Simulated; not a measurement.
# Notes on RbMgH$_{3}$

```
CELL_PARAMETERS angstrom
4.19105 0.00000 0.00000
0.00000 4.19105 0.00000
0.00000 0.00000 4.19105
ATOMIC_POSITIONS crystal
H 0.00000 0.50000 0.50000
H 0.50000 0.00000 0.50000
H 0.50000 0.50000 0.00000
Mg 0.50000 0.50000 0.50000
Rb 0.00000 0.00000 0.00000
```

Method: PBEsol, no spin polarisation; PAW, plane waves to 420 eV, 6×6×6 Γ-centred mesh, fermi-dirac occupations (width 0.06 eV), atoms fixed.

Electronic structure: The gap is 1.86 eV, indirect (the least direct gap found is 3.84 eV).
Stress: The pressure is -2.7 GPa (compression positive), so with the atoms held at these fractions the cell would first shrink.
Charges: Bader charges in e: Rb +0.73, Mg +1.58, H -0.77. In the mean Mg gives up most and H takes most.
Band edges: Within 0.7 eV of the edges, the states project mainly on H s (95 %) below the gap and on Mg s (79 %) and H s (12 %) above it.
Formation energy: -0.27 eV an atom against the elements' usual phases (free molecules for gases, crystals otherwise, with no correction for O₂ or N₂), so it is bound against them; other compounds may still compete. Relaxing would lower it.
Contacts: H–Mg at 2.10 Å: least valence density 0.16 e/Å³ and ELF 0.09 there, a closed-shell (ionic or weak) contact. Rb–H at 2.96 Å: least valence density 0.07 e/Å³ and ELF 0.07 there, a closed-shell (ionic or weak) contact. These are pseudo-fields; inside the PAW spheres they differ from the all-electron ones.

Origin: a known structure type with other elements, at an estimated volume, so it need not be a known compound.

Timing: the run behind this (5 atoms in its input) took 51 s (wall time) on one thread (processor not recorded). The program was a development build.
